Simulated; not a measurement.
Input and command of a plane-wave DFT calculation:

```yaml
crystal:
  lattice:
    - [4.0091078399, 0.0, 0.0]
    - [0.0, 4.0091078399, 0.0]
    - [0.0, 0.0, 4.0091078399]
  atoms:
    - { symbol: Re, position: [0.0, 0.0, 0.0] }
    - { symbol: C, position: [0.5, 0.0, 0.0] }
    - { symbol: C, position: [0.0, 0.5, 0.0] }
    - { symbol: C, position: [0.0, 0.0, 0.5] }
basis:
  ecutwfc: 420
kpoints:
  mp_grid: { grid: [12, 12, 12] }
hamiltonian:
  xc: pbe
scf:
  occupations: { method: gaussian, width: 0.1 }
output:
  forces: true
  stress: true
  eigenvalues: true
relax:
  adjacent_minimum: "off"
  f_tol: 0.01
  max_steps: 80
  cell: { stress_tol: 0.05 }
```

```bash
dft run input.yaml --threads 1 --pin off --max-ram 2560MiB --backend cpu --events-out ev --progress --plain --runs-dir out
```

Processor: Intel(R) Xeon(R) 6975P-C (Granite Rapids), 1 thread, on a host shared with other jobs.

Q: How long does it run, and how much memory does it take?

A: About 12 s on 1 thread of Intel(R) Xeon(R) 6975P-C (Granite Rapids), on a shared host, peak memory 0.41 GiB. It solves 18 bands at 84 k points (the mesh reduced by the symmetry that the task leaves, which can be less than the crystal's) with about 1237 plane waves (on the last cell), in 23 SCF iterations over 4 ionic steps.
